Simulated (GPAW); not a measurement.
# zigzag Co chain, bond 2.576 A: a ladder in the plane-wave cutoff

Wanted: the cheapest choice of the plane-wave cutoff that holds the magnetic results of zigzag Co chain, bond 2.576 A.

Method: revPBE; plane waves with GPAW's PAW setups, scalar-relativistic, in GPAW 26.7.0.

## (1) The structure

The cell holds 2 atoms: 2 Co. Cell: a = 12.000 Å, b = 12.000 Å, c = 3.091 Å, α = 90.0°, β = 90.0°, γ = 90.0°. model lattice. Vacuum lies along a and b. The structure's axis is c.

Structure file:

```cif
data_structure
_symmetry_space_group_name_H-M 'P 1'
_symmetry_Int_Tables_number 1
_cell_length_a 12.0000
_cell_length_b 12.0000
_cell_length_c 3.0912
_cell_angle_alpha 90.000
_cell_angle_beta 90.000
_cell_angle_gamma 90.000
_cell_volume 445.13
loop_
_atom_site_label
_atom_site_type_symbol
_atom_site_fract_x
_atom_site_fract_y
_atom_site_fract_z
_atom_site_occupancy
Co1 Co 0.41413 0.50000 0.00000 1
Co2 Co 0.58587 0.50000 0.50000 1
```

## (2) Rung 1 (250 eV), start ferro ++

The ladder starts at a low cutoff and climbs, to see from where on the results stand still.

Input file order1.py:

```python
import json
import numpy as np
from ase import Atoms
from ase.parallel import paropen, parprint
from gpaw import GPAW

atoms = Atoms(['Co', 'Co'],
    cell=[[12.0, 0.0, 0.0],
         [0.0, 12.0, 0.0],
         [0.0, 0.0, 3.0912]],
    scaled_positions=[[0.41413333, 0.5, 0.0],
         [0.58586667, 0.5, 0.5]],
    pbc=True,
    magmoms=[2.0, 2.0])
atoms.calc = GPAW(mode={'name': 'pw', 'ecut': 250},
    xc='revPBE',
    kpts={'size': (1, 1, 10), 'gamma': True},
    occupations={'name': 'marzari-vanderbilt', 'width': 0.01},
    convergence={'density': 0.001, 'energy': 1e-05},
    maxiter=200,
    symmetry={'tolerance': 1e-4},
    txt='order1.txt')
e = atoms.get_potential_energy(force_consistent=True)
res = {'free_energy': e, 'energy_sigma0': atoms.get_potential_energy(), 'fermi_energy': atoms.calc.get_fermi_level()}
res['moments'] = atoms.get_magnetic_moments().tolist()
res['total'] = atoms.get_magnetic_moment()
parprint('site moments (muB):', np.round(res['moments'], 3))
parprint(f"total moment: {res['total']:.3f} muB")
parprint(f'free energy: {e:.6f} eV')
atoms.calc.write('order1.gpw')
with paropen('results.json', 'w') as f:
    json.dump(res, f)
```

The run is started by

```sh
> OMP_NUM_THREADS=1 python3 order1.py > order1.log
```

Output:

```text
site moments (muB): [2.127 2.127]
total moment: 4.733 muB
free energy: -8.446290 eV

--- order1.txt ---
Input parameters:
  mode=PW(ecut=250),
  convergence={'density': 0.001, 'energy': 1e-05},
  kpts=MonkhorstPack(size=(1, 1, 10), gamma=True),
  maxiter=200,
  occupations=Occupations(name='marzari-vanderbilt', width=0.01),
  symmetry=Symmetry(tolerance=0.0001),
  xc=XC(name='revPBE')

Diagonalizing LCAO Hamiltonian
Converting LCAO to pw mode
        .----------------------------.
       /|                            |
      / |                            |
     /  |                            |
    /   .----------------------------.
   /   /             Co             /
  /   /                            /
 *   /                            /
 |  /            Co              /
 | /                            /
 |/                            /
 *----------------------------*

Atoms  # Å, Bohr magnetons
|   | symbol |        x |        y |        z |    initial magnetic moments |
|---|--------|----------|----------|----------|-----------------------------|
| 0 |     Co | 4.969600 | 6.000000 | 0.000000 | ( 0.0000,  0.0000,  2.0000) |
| 1 |     Co | 7.030400 | 6.000000 | 1.545600 | ( 0.0000,  0.0000,  2.0000) |

Unit cell  # Å
| periodic |         x |         y |        z |   lengths |    angles |
|----------|-----------|-----------|----------|-----------|-----------|
|      yes | 12.000000 |  0.000000 | 0.000000 | 12.000000 | 90.000000 |
|      yes |  0.000000 | 12.000000 | 0.000000 | 12.000000 | 90.000000 |
|      yes |  0.000000 |  0.000000 | 3.091200 |  3.091200 | 90.000000 |

Number of symmetries: 4

BZ-sampling:
  Number of BZ points: 10
  Number of IBZ points: 6

  Monkhorst-Pack size: [1, 1, 10]
  Monkhorst-Pack shift: [0.0, 0.0, 0.05]

Plane wave coefficients: 4080
Cutoff: 250.0 eV

Spin-components: 2 (collinear spins)
Bands:           18
Projectors:      12
Spin-degeneracy: 1
Datatype:        complex128

Parallelization:
  kpt:    1
  domain: 1
  band:   1

Density:
  Valence electrons: 18.0
  Components: 2
  Grid points: [45 45 12]
  Charge: 0.0  # |e|

Potential:
  Grid points: [45 45 12]

[... setups left out ...]
Reference energy: -75813.188499  # eV

eigensolver:
  PPCG
  Converge bands: occupied
  niter=2

density mixing:
  MSR1-Mixer
  Pratt-step length: 0.05
  Maximum mixing coefficient: 0.75
  Old densities: 10
  SVD Regularization: 0.005
  Good broyden scale: 1.0
  Trust region scale: 1.0
  Backstep threshold: 4.0
  History deletion threshold: 6.0
  Fourier metric: weight=20.0, sigma=0.015

occupation numbers:
  Marzari-Vanderbilt:
    width: 0.0100  # eV

poisson solver:
  ecut: 2000.0  # eV

xc functional:
  name: revPBE with 2 nearest neighbor stencil

convergence criteria:
- Maximum integral of absolute [dens]ity change: 0.001 electrons / valence electron
- Maximum [total energy] change in last 3 cyles: 1e-05 eV / valence electron
- Maximum integral of absolute [eigenst]ate change: 4e-08 eV^2 / valence electron
maximum number of iterations: 200

SCF iterations
|iter     |      energy | eigst |  dens |  magmom |
|---------|-------------|-------|-------|---------|
|iter:   1|       0s |  -10.207818 | -0.78 |       |  +4.0067|
|iter:   2|       1s |   -9.368877 | -1.64 | -0.69 |  +3.9764|
|iter:   3|       2s |   -8.177827 | -0.83 | -0.81 |  +4.0491|
|iter:   4|       4s |   -8.207151 | -1.99 | -1.13 |  +4.1340|
|iter:   5|       5s |   -8.265939 | -2.98 | -1.20 |  +4.2179|
|iter:   6|       6s |   -8.395719 | -2.47 | -1.27 |  +4.3597|
|iter:   7|       7s |   -8.431007 | -2.55 | -1.03 |  +4.3300|
|iter:   8|       8s |   -8.381985 | -2.53 | -0.78 |  +4.4289|
|iter:   9|       9s |   -8.417776 | -2.45 | -1.50 |  +4.5157|
|iter:  10|      10s |   -8.432825 | -2.78 | -1.38 |  +4.6153|
|iter:  11|      11s |   -8.443285 | -3.65 | -1.86 |  +4.6234|
|iter:  12|      12s |   -8.445415 | -3.68 | -1.95 |  +4.6773|
|iter:  13|      13s |   -8.445571 | -4.01 | -2.14 |  +4.6451|
|iter:  14|      14s |   -8.445772 | -4.13 | -1.83 |  +4.6843|
|iter:  15|      16s |   -8.445951 | -5.10 | -2.42 |  +4.6957|
|iter:  16|      17s |   -8.446503 | -4.21 | -2.37 |  +4.7283|
|iter:  17|      18s |   -8.446101 | -4.85 | -1.92 |  +4.7234|
|iter:  18|      19s |   -8.446245 | -4.89 | -2.87 |  +4.7395|
|iter:  19|      20s |   -8.446216c| -5.33 | -2.49 |  +4.7300|
|iter:  20|      21s |   -8.446259c| -5.51 | -2.86 |  +4.7401|
|iter:  21|      22s |   -8.446276c| -5.92 | -3.34c|  +4.7445|
|iter:  22|      23s |   -8.446283c| -6.96 | -3.14c|  +4.7439|
|iter:  23|      24s |   -8.446289c| -5.83 | -3.02c|  +4.7392|
|iter:  24|      25s |   -8.446281c| -6.05 | -2.86 |  +4.7429|
|iter:  25|      27s |   -8.446288c| -6.30 | -3.52c|  +4.7388|
|iter:  26|      28s |   -8.446290c| -7.31 | -3.43c|  +4.7376|
|iter:  27|      29s |   -8.446290c| -6.39 | -3.29c|  +4.7346|
|iter:  28|      30s |   -8.446290c| -7.38 | -3.43c|  +4.7349|
|iter:  29|      31s |   -8.446290c| -7.38 | -3.80c|  +4.7336|
|iter:  30|      32s |   -8.446290c| -7.66c| -3.97c|  +4.7325|

Converged in 30 steps
Energy contributions relative to reference atoms: (reference = -75813.188499)

Energy contributions:
  Kinetic:           7.720875
  Coulomb:          -3.925830
  Zero:              0.654958
  External:          0.000000
  Xc:              -12.896071
  Entropy:          -0.000222
  Spinorbit:         0.000000
  ----------------------------
  Free energy:      -8.446290
  Extrapolated:     -8.446290

dipole moment: (-0.000156, -0.000010, -8.249582)  # |e|*Ang

Total magnetic moment: (0.000000, 0.000000, 4.732537)

Local magnetic moments
|        x |        y |        z |
|----------|----------|----------|
| 0.000000 | 0.000000 | 2.126785 |  # Co   0
| 0.000000 | 0.000000 | 2.126768 |  # Co   1

Fermi level: -3.366
Eigenvalues  # (at kpt = [0.000, 0.000, 0.000])
| band index |      eig [eV] | occ [0-1] |      eig [eV] | occ [0-1] |
|------------|---------------|-----------|---------------|-----------|
|          0 |        -7.201 |     1.000 |        -6.849 |     1.000 |
|          1 |        -6.699 |     1.000 |        -4.889 |     1.000 |
|          2 |        -5.981 |     1.000 |        -4.131 |     1.000 |
|          3 |        -5.962 |     1.000 |        -3.979 |     1.000 |
|          4 |        -5.642 |     1.000 |        -3.740 |     1.000 |
|          5 |        -5.618 |     1.000 |        -3.450 |     1.000 |
|          6 |        -5.394 |     1.000 |        -3.162 |     0.000 |
|          7 |        -5.354 |     1.000 |        -2.832 |     0.000 |
|          8 |        -5.013 |     1.000 |        -2.815 |     0.000 |
|          9 |        -4.905 |     1.000 |        -2.813 |     0.000 |
|         10 |        -4.752 |     1.000 |        -2.738 |     0.000 |
|         11 |        -3.997 |     1.000 |        -2.463 |     0.000 |
|         12 |        -1.709 |     0.000 |        -1.507 |     0.000 |
|         13 |        -1.246 |     0.000 |        -0.693 |     0.000 |
|         14 |         0.423 |     0.000 |         0.545 |     0.000 |
|         15 |         0.446 |     0.000 |         0.835 |     0.000 |
|         16 |         1.086 |     0.000 |         1.253 |     0.000 |
|         17 |         1.258 |     0.000 |         1.440 |     0.000 |

No gap
No difference between direct/indirect transitions
```

It took 37 s on 1 MPI rank of Intel Xeon Platinum 8488C (Sapphire Rapids), shared host; peak memory 0.2 GiB.

Numbers from this step:

```
magnetization  : 4.733 μB
final state    : ferromagnetic
largest moment : 2.127 μB
```

After 30 cycles the largest moment stands at 2.13 μB.

## (3) Rung 1 (250 eV), start antiferro +-

The second start gives the energy difference between the two end states, the quantity that is followed up the ladder.

order2.py is the script of step 2 with these lines changed:

```diff
@@ -13,3 +13,3 @@
     pbc=True,
-    magmoms=[2.0, 2.0])
+    magmoms=[2.0, -2.0])
 atoms.calc = GPAW(mode={'name': 'pw', 'ecut': 250},
@@ -21,3 +21,3 @@
     symmetry={'tolerance': 1e-4},
-    txt='order1.txt')
+    txt='order2.txt')
 e = atoms.get_potential_energy(force_consistent=True)
@@ -29,3 +29,3 @@
 parprint(f'free energy: {e:.6f} eV')
-atoms.calc.write('order1.gpw')
+atoms.calc.write('order2.gpw')
 with paropen('results.json', 'w') as f:
```

The run is started by

```sh
> OMP_NUM_THREADS=1 python3 order2.py > order2.log
```

Output:

```text
site moments (muB): [ 1.947 -1.947]
total moment: 0.000 muB
free energy: -8.126855 eV

--- order2.txt ---
Input parameters:
  mode=PW(ecut=250),
  convergence={'density': 0.001, 'energy': 1e-05},
  kpts=MonkhorstPack(size=(1, 1, 10), gamma=True),
  maxiter=200,
  occupations=Occupations(name='marzari-vanderbilt', width=0.01),
  symmetry=Symmetry(tolerance=0.0001),
  xc=XC(name='revPBE')

Diagonalizing LCAO Hamiltonian
Converting LCAO to pw mode
        .----------------------------.
       /|                            |
      / |                            |
     /  |                            |
    /   .----------------------------.
   /   /             Co             /
  /   /                            /
 *   /                            /
 |  /            Co              /
 | /                            /
 |/                            /
 *----------------------------*

Atoms  # Å, Bohr magnetons
|   | symbol |        x |        y |        z |    initial magnetic moments |
|---|--------|----------|----------|----------|-----------------------------|
| 0 |     Co | 4.969600 | 6.000000 | 0.000000 | ( 0.0000,  0.0000,  2.0000) |
| 1 |     Co | 7.030400 | 6.000000 | 1.545600 | ( 0.0000,  0.0000, -2.0000) |

Number of symmetries: 4

BZ-sampling:
  Number of BZ points: 10
  Number of IBZ points: 6

  Monkhorst-Pack size: [1, 1, 10]
  Monkhorst-Pack shift: [0.0, 0.0, 0.05]

Plane wave coefficients: 4080
Cutoff: 250.0 eV

Spin-components: 2 (collinear spins)
Bands:           15
Projectors:      12
Spin-degeneracy: 1
Datatype:        complex128

Parallelization:
  kpt:    1
  domain: 1
  band:   1

Density:
[...]
|iter:  29|      29s |   -8.126855c| -7.17 | -3.53c|  +0.0003|
|iter:  30|      30s |   -8.126855c| -7.76c| -3.52c|  +0.0001|

Converged in 30 steps
Energy contributions relative to reference atoms: (reference = -75813.188499)

Energy contributions:
  Kinetic:          13.594247
  Coulomb:          -8.125053
  Zero:              0.642910
  External:          0.000000
  Xc:              -14.239122
  Entropy:           0.000163
  Spinorbit:         0.000000
  ----------------------------
  Free energy:      -8.126855
  Extrapolated:     -8.126855

dipole moment: (0.000025, -0.000010, -8.231392)  # |e|*Ang

Total magnetic moment: (0.000000, 0.000000, 0.000081)

Local magnetic moments
|        x |        y |         z |
|----------|----------|-----------|
| 0.000000 | 0.000000 |  1.946969 |  # Co   0
| 0.000000 | 0.000000 | -1.946905 |  # Co   1

Fermi level: -3.134
Eigenvalues  # (at kpt = [0.000, 0.000, 0.000])
| band index |      eig [eV] | occ [0-1] |      eig [eV] | occ [0-1] |
|------------|---------------|-----------|---------------|-----------|
|          0 |        -6.870 |     1.000 |        -6.870 |     1.000 |
|          1 |        -5.941 |     1.000 |        -5.940 |     1.000 |
|          2 |        -5.485 |     1.000 |        -5.485 |     1.000 |
|          3 |        -5.205 |     1.000 |        -5.205 |     1.000 |
|          4 |        -4.814 |     1.000 |        -4.814 |     1.000 |
[...]
|         11 |        -2.243 |     0.000 |        -2.243 |     0.000 |
|         12 |        -1.567 |     0.000 |        -1.567 |     0.000 |
|         13 |        -0.851 |     0.000 |        -0.852 |     0.000 |
|         14 |         0.699 |     0.000 |         0.699 |     0.000 |

Gap: 0.061 eV
Transition (v -> c):
  (s=0, k=0, n=8, [0.00, 0.00, 0.00]) -> (s=1, k=2, n=9, [0.00, 0.00, 0.20])
Direct/indirect transitions are different
Direct gap: 0.283 eV
Transition at: (s=0->1, k=1, n=8, [0.00, 0.00, 0.10])
```

Wall time 34 s (1 MPI rank); peak memory 0.2 GiB.

Numbers from this step:

```yaml
magnetization: 0 μB
final_state: antiferromagnetic
largest_moment: 1.947 μB
```

This start lies +159.7 meV a seeded atom from the first; its largest moment is 1.95 μB.

## (4) Rung 2 (325 eV), start ferro ++

order1.py is the script of step 2 with these lines changed:

```diff
@@ -14,3 +14,3 @@
     magmoms=[2.0, 2.0])
-atoms.calc = GPAW(mode={'name': 'pw', 'ecut': 250},
+atoms.calc = GPAW(mode={'name': 'pw', 'ecut': 325},
     xc='revPBE',
```

The run is started by

```sh
> OMP_NUM_THREADS=1 python3 order1.py > order1.log
```

Output:

```text
site moments (muB): [2.143 2.143]
total moment: 4.800 muB
free energy: -9.378139 eV

--- order1.txt ---
Input parameters:
  mode=PW(ecut=325),
  convergence={'density': 0.001, 'energy': 1e-05},
  kpts=MonkhorstPack(size=(1, 1, 10), gamma=True),
  maxiter=200,
  occupations=Occupations(name='marzari-vanderbilt', width=0.01),
  symmetry=Symmetry(tolerance=0.0001),
  xc=XC(name='revPBE')

Diagonalizing LCAO Hamiltonian
[...]
|          3 |        -6.027 |     1.000 |        -4.031 |     1.000 |
|          4 |        -5.744 |     1.000 |        -3.793 |     1.000 |
[...]
|         14 |         0.442 |     0.000 |         0.668 |     0.000 |
|         15 |         0.539 |     0.000 |         0.850 |     0.000 |
|         16 |         1.167 |     0.000 |         1.394 |     0.000 |
|         17 |         1.337 |     0.000 |         1.575 |     0.000 |

No gap
No difference between direct/indirect transitions


[key lines of the parts left out:]
Free energy:      -9.378139
Converged in 145 steps
dipole moment: (0.000058, -0.000010, -8.231324)  # |e|*Ang
Fermi level: -3.405
```

Elapsed: 3.2 min, on 1 MPI rank; peak memory 0.25 GiB.

This step gave:

| Item | Value |
| --- | --- |
| magnetization | 4.800 μB |
| final state | ferromagnetic |
| largest moment | 2.143 μB |

The largest moment moves by +0.02 μB from rung 1, at 5.2 times its CPU time.

## (5) Rung 2 (325 eV), start antiferro +-

order2.py is the script of step 3 with these lines changed:

```diff
@@ -14,3 +14,3 @@
     magmoms=[2.0, -2.0])
-atoms.calc = GPAW(mode={'name': 'pw', 'ecut': 250},
+atoms.calc = GPAW(mode={'name': 'pw', 'ecut': 325},
     xc='revPBE',
```

The run is started by

```sh
> OMP_NUM_THREADS=1 python3 order2.py > order2.log
```

Output:

```text
site moments (muB): [ 1.948 -1.948]
total moment: 0.000 muB
free energy: -9.060552 eV

--- order2.txt ---
Input parameters:
  mode=PW(ecut=325),
  convergence={'density': 0.001, 'energy': 1e-05},
  kpts=MonkhorstPack(size=(1, 1, 10), gamma=True),
  maxiter=200,
  occupations=Occupations(name='marzari-vanderbilt', width=0.01),
  symmetry=Symmetry(tolerance=0.0001),
  xc=XC(name='revPBE')

Diagonalizing LCAO Hamiltonian
[...]
|         11 |        -2.239 |     0.000 |        -2.239 |     0.000 |
|         12 |        -1.571 |     0.000 |        -1.571 |     0.000 |
|         13 |        -0.844 |     0.000 |        -0.844 |     0.000 |
|         14 |         0.717 |     0.000 |         0.717 |     0.000 |

Gap: 0.059 eV
Transition (v -> c):
  (s=1, k=0, n=8, [0.00, 0.00, 0.00]) -> (s=1, k=2, n=9, [0.00, 0.00, 0.20])
Direct/indirect transitions are different
Direct gap: 0.283 eV
Transition at: (s=1->0, k=1, n=8, [0.00, 0.00, 0.10])


[key lines of the parts left out:]
Free energy:      -9.060552
Converged in 28 steps
dipole moment: (-0.000035, -0.000010, -8.210663)  # |e|*Ang
Fermi level: -3.130
```

Wall time 37 s (1 MPI rank); peak memory 0.24 GiB.

Numbers from this step:

```yaml
magnetization: 0 μB
final_state: antiferromagnetic
largest_moment: 1.948 μB
```

This start lies +158.8 meV a seeded atom from the first, a change of -0.9 meV since rung 1; its largest moment is 1.95 μB.

## (6) Rung 3 (400 eV), start ferro ++

order1.py is the script of step 4 with these lines changed:

```diff
@@ -14,3 +14,3 @@
     magmoms=[2.0, 2.0])
-atoms.calc = GPAW(mode={'name': 'pw', 'ecut': 325},
+atoms.calc = GPAW(mode={'name': 'pw', 'ecut': 400},
     xc='revPBE',
```

The run is started by

```sh
> OMP_NUM_THREADS=1 python3 order1.py > order1.log
```

Output:

```text
gpaw.KohnShamConvergenceError

--- order1.txt ---
Input parameters:
  mode=PW(ecut=400),
  convergence={'density': 0.001, 'energy': 1e-05},
  kpts=MonkhorstPack(size=(1, 1, 10), gamma=True),
  maxiter=200,
  occupations=Occupations(name='marzari-vanderbilt', width=0.01),
  symmetry=Symmetry(tolerance=0.0001),
  xc=XC(name='revPBE')

Diagonalizing LCAO Hamiltonian
Converting LCAO to pw mode
        .----------------------------.
       /|                            |
      / |                            |
     /  |                            |
[...]
[... 180 iterations left out ...]
|iter: 191|     329s |   -9.557405 | -3.91 | -2.72 |  +4.7799|
|iter: 192|     331s |   -9.557286 | -4.79 | -2.56 |  +4.7862|
|iter: 193|     333s |   -9.557260c| -5.72 | -2.67 |  +4.7863|
|iter: 194|     334s |   -9.557197c| -5.23 | -2.66 |  +4.7899|
|iter: 195|     336s |   -9.557191c| -4.18 | -2.65 |  +4.7972|
|iter: 196|     338s |   -9.557148c| -4.76 | -2.66 |  +4.8080|
|iter: 197|     340s |   -9.557027c| -4.49 | -2.61 |  +4.8217|
|iter: 198|     341s |   -9.557174c| -4.33 | -2.59 |  +4.8055|
|iter: 199|     343s |   -9.557251 | -4.36 | -2.69 |  +4.7846|
|iter: 200|     345s |   -9.557047 | -4.16 | -2.65 |  +4.8056|
```

Run time: 5.8 min. Hardware: 1 MPI rank; peak memory 0.3 GiB.

The run stopped without converging, so none of its numbers is a property of the system.

A smaller mixing step or another start is the usual next try.

## (7) Rung 3 (400 eV), start antiferro +-

order2.py is the script of step 5 with these lines changed:

```diff
@@ -14,3 +14,3 @@
     magmoms=[2.0, -2.0])
-atoms.calc = GPAW(mode={'name': 'pw', 'ecut': 325},
+atoms.calc = GPAW(mode={'name': 'pw', 'ecut': 400},
     xc='revPBE',
```

The run is started by

```sh
> OMP_NUM_THREADS=1 python3 order2.py > order2.log
```

Output:

```text
site moments (muB): [ 1.949 -1.949]
total moment: 0.000 muB
free energy: -9.247820 eV

--- order2.txt ---
Input parameters:
  mode=PW(ecut=400),
  convergence={'density': 0.001, 'energy': 1e-05},
  kpts=MonkhorstPack(size=(1, 1, 10), gamma=True),
  maxiter=200,
  occupations=Occupations(name='marzari-vanderbilt', width=0.01),
  symmetry=Symmetry(tolerance=0.0001),
  xc=XC(name='revPBE')

Diagonalizing LCAO Hamiltonian
[...]
|         11 |        -2.233 |     0.000 |        -2.233 |     0.000 |
|         12 |        -1.563 |     0.000 |        -1.563 |     0.000 |
|         13 |        -0.837 |     0.000 |        -0.837 |     0.000 |
|         14 |         0.720 |     0.000 |         0.720 |     0.000 |

Gap: 0.063 eV
Transition (v -> c):
  (s=1, k=0, n=8, [0.00, 0.00, 0.00]) -> (s=0, k=2, n=9, [0.00, 0.00, 0.20])
Direct/indirect transitions are different
Direct gap: 0.286 eV
Transition at: (s=1->0, k=1, n=8, [0.00, 0.00, 0.10])


[key lines of the parts left out:]
Free energy:      -9.247820
Converged in 29 steps
dipole moment: (-0.000085, -0.000010, -8.210125)  # |e|*Ang
Fermi level: -3.129
```

Wall time 51 s (1 MPI rank); peak memory 0.28 GiB.

Numbers from this step:

| Item | Value |
| --- | --- |
| magnetization | 0 μB |
| final state | antiferromagnetic |
| largest moment | 1.949 μB |

The largest moment is that of rung 2, at 1.4 times its CPU time.

(Part 1 of 2 ends here.)

[Logs and program files are shortened in this print: banners, set-up blocks, solver, clock and traceback lines can be left out without a mark of their own.]

[Logs are printed without paths, hosts, clocks, repeated set-up lines and the standing remarks that a program may print on its own settings, such as how far it seeks lower states.]

[Hosts, paths, dates, database ids (printed as entryN), source tags and the programs' standing remarks are cut or masked in the printed files.]

[Where a cell is said to come from a database of computed structures, the database is the Materials Project.]
